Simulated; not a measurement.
H started on an O site in anatase TiO2, 108 atoms, charge +1

All numbers come from an electronic-structure code (PAW, plane waves, no spin–orbit coupling) at the single k point (¼, ¼, ¼) without its symmetry partners. The atoms were relaxed with PBEsol in a fixed cell; other functionals are single points on those atoms unless said otherwise. The valence top and gap of the host come from its small cell on a dense mesh, with the band extrema sought between the mesh points, lined up by the mean potential, PBEsol gap 2.10 eV, HSE06 (atoms relaxed with HSE06) gap 3.65 eV. The charge correction uses an assumed dielectric constant of 40.

Relaxed structure:

```cif
data_structure
_symmetry_space_group_name_H-M 'P 1'
_symmetry_Int_Tables_number 1
_cell_length_a 11.3113
_cell_length_b 11.3113
_cell_length_c 9.5484
_cell_angle_alpha 90.000
_cell_angle_beta 90.000
_cell_angle_gamma 90.000
_cell_volume 1221.67
loop_
_atom_site_label
_atom_site_type_symbol
_atom_site_fract_x
_atom_site_fract_y
_atom_site_fract_z
_atom_site_occupancy
Ti1 Ti 0.99996 0.00025 0.99997 1
Ti2 Ti 0.00023 0.33269 0.99969 1
Ti3 Ti 0.00024 0.66784 0.99967 1
Ti4 Ti 0.33341 0.00025 0.99820 1
Ti5 Ti 0.33336 0.33053 0.99986 1
Ti6 Ti 0.33340 0.66998 0.99979 1
Ti7 Ti 0.66687 0.00027 0.99997 1
Ti8 Ti 0.66652 0.33270 0.99964 1
Ti9 Ti 0.66651 0.66782 0.99973 1
Ti10 Ti 0.00024 0.16668 0.25054 1
Ti11 Ti 0.99975 0.50022 0.24754 1
Ti12 Ti 0.00029 0.83373 0.25056 1
Ti13 Ti 0.33343 0.16576 0.25075 1
Ti14 Ti 0.33343 0.50025 0.24073 1
Ti15 Ti 0.33350 0.83464 0.25078 1
Ti16 Ti 0.66659 0.16673 0.25051 1
Ti17 Ti 0.66716 0.50021 0.24756 1
Ti18 Ti 0.66666 0.83375 0.25052 1
Ti19 Ti 0.16620 0.00023 0.74942 1
Ti20 Ti 0.16730 0.33328 0.75033 1
Ti21 Ti 0.16730 0.66718 0.75039 1
Ti22 Ti 0.50062 0.00025 0.74940 1
Ti23 Ti 0.49947 0.33330 0.75040 1
Ti24 Ti 0.49952 0.66719 0.75034 1
Ti25 Ti 0.83340 0.00024 0.75003 1
Ti26 Ti 0.83339 0.33291 0.75073 1
Ti27 Ti 0.83338 0.66757 0.75077 1
Ti28 Ti 0.16704 0.16670 0.49963 1
Ti29 Ti 0.15914 0.50022 0.50198 1
Ti30 Ti 0.16708 0.83370 0.49964 1
Ti31 Ti 0.49981 0.16680 0.49967 1
Ti32 Ti 0.50765 0.50027 0.50196 1
Ti33 Ti 0.49988 0.83379 0.49967 1
Ti34 Ti 0.83340 0.16695 0.49996 1
Ti35 Ti 0.83341 0.50026 0.50284 1
Ti36 Ti 0.83346 0.83352 0.49998 1
O1 O 0.00006 0.00026 0.20797 1
O2 O 0.00246 0.33420 0.20831 1
O3 O 0.00253 0.66631 0.20831 1
O4 O 0.33350 0.00023 0.20640 1
O5 O 0.33347 0.33292 0.20811 1
O6 O 0.33343 0.66756 0.20817 1
O7 O 0.66696 0.00028 0.20797 1
O8 O 0.66445 0.33422 0.20829 1
O9 O 0.66449 0.66631 0.20829 1
O10 O 0.00044 0.16914 0.45811 1
O11 O 0.99983 0.50027 0.45885 1
O12 O 0.00046 0.83133 0.45813 1
O13 O 0.33343 0.16423 0.45702 1
O14 O 0.33349 0.83614 0.45706 1
O15 O 0.66645 0.16920 0.45814 1
O16 O 0.66708 0.50022 0.45881 1
O17 O 0.66649 0.83129 0.45809 1
O18 O 0.99959 0.16714 0.04274 1
O19 O 0.00047 0.50025 0.04388 1
O20 O 0.99962 0.83337 0.04274 1
O21 O 0.33334 0.16652 0.04162 1
O22 O 0.33338 0.50026 0.04260 1
O23 O 0.33339 0.83397 0.04163 1
O24 O 0.66709 0.16716 0.04276 1
O25 O 0.66629 0.50025 0.04382 1
O26 O 0.66709 0.83339 0.04273 1
O27 O 0.99988 0.00021 0.79250 1
O28 O 0.00036 0.33413 0.79236 1
O29 O 0.00037 0.66636 0.79239 1
O30 O 0.33339 0.00020 0.79117 1
O31 O 0.33338 0.33236 0.79339 1
O32 O 0.33341 0.66817 0.79340 1
O33 O 0.66692 0.00024 0.79249 1
O34 O 0.66642 0.33407 0.79236 1
O35 O 0.66644 0.66640 0.79238 1
O36 O 0.16675 0.16655 0.29229 1
O37 O 0.17200 0.50013 0.29990 1
O38 O 0.16678 0.83399 0.29230 1
O39 O 0.50014 0.16655 0.29230 1
O40 O 0.49492 0.50020 0.29986 1
O41 O 0.50017 0.83398 0.29229 1
O42 O 0.83344 0.16762 0.29273 1
O43 O 0.83346 0.50027 0.29228 1
O44 O 0.83349 0.83293 0.29272 1
O45 O 0.16661 0.00026 0.95696 1
O46 O 0.16687 0.33382 0.95771 1
O47 O 0.16690 0.66670 0.95771 1
O48 O 0.50017 0.00030 0.95694 1
O49 O 0.49988 0.33380 0.95773 1
O50 O 0.49991 0.66672 0.95774 1
O51 O 0.83339 0.00028 0.95753 1
O52 O 0.83339 0.33421 0.95797 1
O53 O 0.83340 0.66631 0.95800 1
O54 O 0.16617 0.00022 0.54198 1
O55 O 0.17438 0.33516 0.54131 1
O56 O 0.17430 0.66530 0.54129 1
O57 O 0.50077 0.00025 0.54197 1
O58 O 0.49262 0.33516 0.54130 1
O59 O 0.49282 0.66534 0.54135 1
O60 O 0.83343 0.00025 0.54178 1
O61 O 0.83352 0.33414 0.54271 1
O62 O 0.83355 0.66636 0.54274 1
O63 O 0.16538 0.16734 0.70672 1
O64 O 0.16746 0.50024 0.70826 1
O65 O 0.16541 0.83311 0.70672 1
O66 O 0.50135 0.16737 0.70672 1
O67 O 0.49919 0.50023 0.70825 1
O68 O 0.50135 0.83315 0.70674 1
O69 O 0.83340 0.16705 0.70762 1
O70 O 0.83330 0.50024 0.70767 1
O71 O 0.83341 0.83344 0.70763 1
H1 H 0.33351 0.50037 0.45842 1
```

Chemical potentials μ are those of reference phases of the elements at zero temperature by the same functional (the usual solids, diamond for C, grey Sn, and the molecules H2, N2, O2, F2, Cl2, Br2 and S8).

```
                      functional  E(defect) − E(host) − Σ nμ + q·E_VBM (eV)  monopole (eV)  alignment (eV)  formation energy at E_F = VBM (eV)  moment (μB)              wall time, shared host
                          PBEsol                                       1.57           0.05           -0.04                                1.58  0 (no spin)   13 s on NVIDIA GB300 (relaxation)
HSE06 (atoms relaxed with HSE06)                                       0.60           0.05           -0.04                                0.61  0 (no spin)  110 s on NVIDIA GB300 (relaxation)
```

HSE06 (atoms relaxed with HSE06) one-electron levels near the gap (the ten most localised at most), from the host's valence top, not corrected for the charge's images:

```tsv
level (eV)	spin	filling	atoms sharing it	element of the atom with most weight
-0.29	both	2.00	58.2	spread
-0.19	both	2.00	70.1	spread
-0.16	both	2.00	72.5	spread
-0.08	both	2.00	14.1	H
```

All elements are taken at their own reference at once; growth conditions shift these energies, within the limits that competing phases set.

One k point and a cell of this size can leave errors of several tenths of an eV in such numbers.
